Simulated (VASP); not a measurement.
# TiAl4 in VASP: single point with PBE

Aim: the single point of TiAl4 with PBE.

Everything below comes from runs of VASP 6.6.1. Logs are shortened: lines on timing, memory, paths and dates and some standing lists are left out, and cuts for length are marked.

## 1. The cell of the first run

The cell holds a sheet with vacuum, 5 atoms: a = 4.410 Å, b = 4.410 Å, c = 32.649 Å, α = 90.00°, β = 90.00°, γ = 120.00°.

The cell was built by a generator and needn't be a form met in nature.

## 2. Single point, PBE, collinear spin, typed start (species swapped into a sheet of the MB2-sandwich type)

File INCAR:

```
PREC     = Accurate       # precision mode
ENCUT    = 520            # plane-wave cutoff, eV
EDIFF    = 1E-6           # SCF threshold, eV
ISMEAR   = 0              # smearing method
SIGMA    = 0.1            # smearing width, eV
LREAL    = False          # projectors in reciprocal space
LASPH    = True           # aspherical terms in the spheres
NELM     = 150            # most SCF steps
ALGO     = Normal         # electronic algorithm
ISIF     = 2              # what is computed and relaxed
LWAVE    = False          # write WAVECAR
LCHARG   = False          # write CHGCAR
ISPIN    = 2              # spin polarisation
MAGMOM   = 1 0 0 0 0      # initial moments
LORBIT   = 11             # projections on sites
LMAXMIX  = 4              # l up to which the mixer works
LDIPOL   = True         
IDIPOL   = 3            
DIPOL    = 0.5 0.5 0.291
GGA      = PE             # functional
NBANDS   = 24             # bands
```

File KPOINTS:

```
regular mesh
0
Gamma
  6 6 1
```

File POSCAR:

```
TiAl4
1.0
    4.4100566745     -0.0000000030      0.0000000000
   -2.2050283347      3.8192211137      0.0000000000
    0.0000000000      0.0000000000     32.6493366400
Ti Al
1 4
Direct
    0.0000000000      0.0000000000      0.2909706897
    0.3333333333      0.6666666667      0.2486159044
    0.6666666667      0.3333333333      0.2486159044
    0.3333333333      0.6666666667      0.3333254750
    0.6666666667      0.3333333333      0.3333254750
```

Potentials or basis: VASP PAW PBE potentials, release 64 (Ti_sv, Al).

Command:

```sh
> cat potpaw_PBE.64/Ti_sv/POTCAR potpaw_PBE.64/Al/POTCAR > POTCAR
> mpirun -np 1 vasp_std > vasp.out
```

OUTCAR:

```text
PREC = Accurate
   ENCUT = 520
   EDIFF = 1E-6
   ISMEAR = 0
   LREAL = False
   LASPH = True
   NELM = 150
   ISIF = 2
   ISPIN = 2
   LORBIT = 11
   GGA = PE

 ion  position               nearest neighbor table
   1  0.000  0.000  0.291-   4 2.90   5 2.90   2 2.90   3 2.90   4 2.90   5 2.90   3 2.90   2 2.90
                             5 2.90   4 2.90   2 2.90   3 2.90
   2  0.333  0.667  0.249-   3 2.55   3 2.55   3 2.55   4 2.77   1 2.90   1 2.90   1 2.90
   3  0.667  0.333  0.249-   2 2.55   2 2.55   2 2.55   5 2.77   1 2.90   1 2.90   1 2.90
   4  0.333  0.667  0.333-   5 2.55   5 2.55   5 2.55   2 2.77   1 2.90   1 2.90   1 2.90
   5  0.667  0.333  0.333-   4 2.55   4 2.55   4 2.55   3 2.77   1 2.90   1 2.90   1 2.90

  LATTYP: Found a hexagonal cell.
 ALAT       =     4.4100566745
 C/A-ratio  =     7.4033825526

  Lattice vectors:

 A1 = (   4.4100566745,  -0.0000000030,   0.0000000000)
 A2 = (  -2.2050283347,   3.8192211137,   0.0000000000)
 A3 = (   0.0000000000,   0.0000000000,  32.6493366400)

Analysis of symmetry for initial positions (statically):
=====================================================================
 Subroutine PRICEL returns:
 Original cell was already a primitive cell.

 Routine SETGRP: Setting up the symmetry group for a
 hexagonal supercell.

 Subroutine GETGRP returns: Found 24 space group operations
 (whereof 12 operations were pure point group operations)
 out of a pool of 24 trial point group operations.

The static configuration has the point symmetry C_6v.
 The point group associated with its full space group is D_6h.

Analysis of symmetry for dynamics (positions and initial velocities):
=====================================================================
 Subroutine PRICEL returns:
 Original cell was already a primitive cell.

 Routine SETGRP: Setting up the symmetry group for a
 hexagonal supercell.

 Subroutine GETGRP returns: Found 24 space group operations
 (whereof 12 operations were pure point group operations)
 out of a pool of 24 trial point group operations.

The dynamic configuration has the point symmetry C_6v.
 The point group associated with its full space group is D_6h.

Analysis of structural, dynamic, and magnetic symmetry:
=====================================================================
 Subroutine PRICEL returns:
 Original cell was already a primitive cell.

 Routine SETGRP: Setting up the symmetry group for a
 hexagonal supercell.

 Subroutine GETGRP returns: Found 24 space group operations
[... 133 lines left out ...]
 number of electron      23.9999998 magnetization       0.2191491

 dipolmoment           0.000000      0.000000     -0.000001 electrons x Angstroem

 Free energy of the ion-electron system (eV)
  ---------------------------------------------------
  ext. energy  EPLUGINS =         0.00000000
  ---------------------------------------------------
  free energy    TOTEN  =       -21.33724962 eV

  energy without entropy =      -21.31856289  energy(sigma->0) =      -21.32790626

 E-fermi :  -1.9107     XC(G=0):  -2.1321

 val. band max:       -1.9692973433   @ k =   0.3333   0.3333   0.0000
 cond. band min:      -1.8873364591   @ k =   0.3333   0.1667   0.0000
 fundamental gap:      0.0819608843
 Fermi energy:        -1.9106837657

 spin component 1

 k-point     1 :       0.0000    0.0000    0.0000
  band No.  band energies     occupation
      1     -59.3933      1.00000
      2     -35.7249      1.00000
      3     -35.6286      1.00000
      4     -35.6286      1.00000
      5     -11.3634      1.00000
      6      -8.8195      1.00000
[... 178 lines left out ...]
     23       3.4039      0.00000
     24       3.4363      0.00000
 Fermi energy:        -1.9106837657

 spin component 2

 k-point     1 :       0.0000    0.0000    0.0000
  band No.  band energies     occupation
      1     -59.2115      1.00000
      2     -35.5740      1.00000
      3     -35.4302      1.00000
      4     -35.4302      1.00000
      5     -11.3445      1.00000
      6      -8.8235      1.00000
[... 178 lines left out ...]
     23       3.4421      0.00000
     24       3.4421      0.00000

------------------------ aborting loop because EDIFF is reached ----------------------------------------

 vacuum level on the upper side and lower side of the slab       (xc-potential included)        -0.076        -0.075

  FORCE on cell =-STRESS in cart. coord.  units (eV):
  Direction    XX          YY          ZZ          XY          YZ          ZX
  --------------------------------------------------------------------------------------
  -------------------------------------------------------------------------------------
  Total        0.1004851      0.1004851      0.0415501     -0.0000000      0.0000000      0.0000000
  in kB        0.2927648      0.2927648      0.1210569     -0.0000000      0.0000000      0.0000000
  external PRESSURE =       0.2355288 kB  Pullay stress =       0.0000000 kB

 VOLUME and BASIS-vectors are now :
 -----------------------------------------------------------------------------
  energy-cutoff  :      520.00
  volume of cell :      549.91
      direct lattice vectors                 reciprocal lattice vectors
     4.410056674 -0.000000003  0.000000000     0.226754456  0.130916746  0.000000000
    -2.205028335  3.819221114  0.000000000     0.000000000  0.261833492  0.000000000
     0.000000000  0.000000000 32.649336640     0.000000000  0.000000000  0.030628494

 POSITION                                       TOTAL-FORCE (eV/Angst)
 -----------------------------------------------------------------------------------
      0.00000      0.00000      9.50000         0.000000      0.000000      0.000000
      0.00000      2.54615      8.11714        -0.000000      0.000000     -0.009143
      2.20503      1.27307      8.11714         0.000000     -0.000000     -0.009143
      0.00000      2.54615     10.88286        -0.000000      0.000000      0.009143
      2.20503      1.27307     10.88286         0.000000     -0.000000      0.009143
 -----------------------------------------------------------------------------------
    total drift:                                0.000000      0.000000     -0.000006

  FREE ENERGIE OF THE ION-ELECTRON SYSTEM (eV)
  ---------------------------------------------------
  free  energy   TOTEN  =       -21.3372496232 eV

  energy  without entropy=      -21.3185628950  energy(sigma->0) =      -21.32790626

 vacuum level on the upper side and lower side of the slab         1.757         1.756

 total charge

# of ion       s       p       d       tot
------------------------------------------
    1        2.191   6.067   1.931  10.188
    2        0.434   0.388   0.000   0.823
    3        0.434   0.388   0.000   0.823
    4        0.434   0.388   0.000   0.823
    5        0.434   0.388   0.000   0.823
--------------------------------------------------
tot          3.928   7.620   1.931  13.480

 magnetization (x)

# of ion       s       p       d       tot
------------------------------------------
    1        0.006   0.003   0.182   0.192
    2       -0.001  -0.002   0.000  -0.004
    3       -0.001  -0.002   0.000  -0.004
    4       -0.001  -0.002   0.000  -0.004
    5       -0.001  -0.002   0.000  -0.004
--------------------------------------------------
tot          0.002  -0.007   0.182   0.177
```

OSZICAR:

```text
N       E                     dE             d eps       ncg     rms          rms(c)
DAV:   1     0.108306400427E+03    0.10831E+03   -0.91505E+03   784   0.662E+02
DAV:   2    -0.109827223914E+02   -0.11929E+03   -0.11634E+03   960   0.169E+02
[... 27 lines left out ...]
DAV:  30    -0.213372310116E+02   -0.17344E-04   -0.36943E-07   624   0.356E-03    0.450E-04
DAV:  31    -0.213372427147E+02   -0.11703E-04   -0.17558E-07   632   0.207E-03    0.258E-04
DAV:  32    -0.213372456372E+02   -0.29225E-05   -0.10421E-07   640   0.164E-03    0.136E-04
DAV:  33    -0.213372474365E+02   -0.17993E-05   -0.32048E-08   552   0.751E-04    0.833E-05
DAV:  34    -0.213372489949E+02   -0.15584E-05   -0.16863E-08   552   0.405E-04    0.503E-05
DAV:  35    -0.213372496232E+02   -0.62836E-06   -0.52541E-09   560   0.218E-04
   1 F= -.21337250E+02 E0= -.21327906E+02  d E =-.186867E-01  mag=     0.2191
```

Run time: 5.5 min. Hardware: 1 thread of Intel Xeon 6975P-C (Granite Rapids), shared host; peak memory 0.93 GiB.

Results:

- Free energy: -21.3372 eV
- Largest force: 0.009 eV/Å
- Band gap on the k mesh: none (metal or under the smearing width)
- Net moment: 0.22 μB per cell
- Site moments: Ti +0.19; Al -0.00 μB
- Valence electrons inside the program's atomic spheres: Ti 10.19; Al 0.82

Forces on the atoms (eV/Å):
```
Ti   0.000  0.000  0.000
Al   0.000  0.000 -0.009
Al   0.000  0.000 -0.009
Al   0.000  0.000  0.009
Al   0.000  0.000  0.009
```

Levels at points of the mesh, in eV from the Fermi level:
Spin up:
```tsv
k point	band 9	band 10	band 11	band 12	band 13	band 14	band 15	band 16
(0.00, 0.00, 0.00)	-2.51	-0.59	-0.59	0.07	0.83	0.83	0.87	0.93
(0.50, 0.00, 0.00)	-2.33	-1.85	-1.79	-1.08	-0.20	0.12	0.60	1.11
```
Spin down:
```tsv
k point	band 9	band 10	band 11	band 12	band 13	band 14	band 15	band 16
(0.00, 0.00, 0.00)	-2.43	-0.50	-0.50	0.06	0.81	0.81	0.93	1.03
(0.50, 0.00, 0.00)	-2.31	-1.77	-1.75	-1.09	-0.07	0.32	0.67	1.22
```
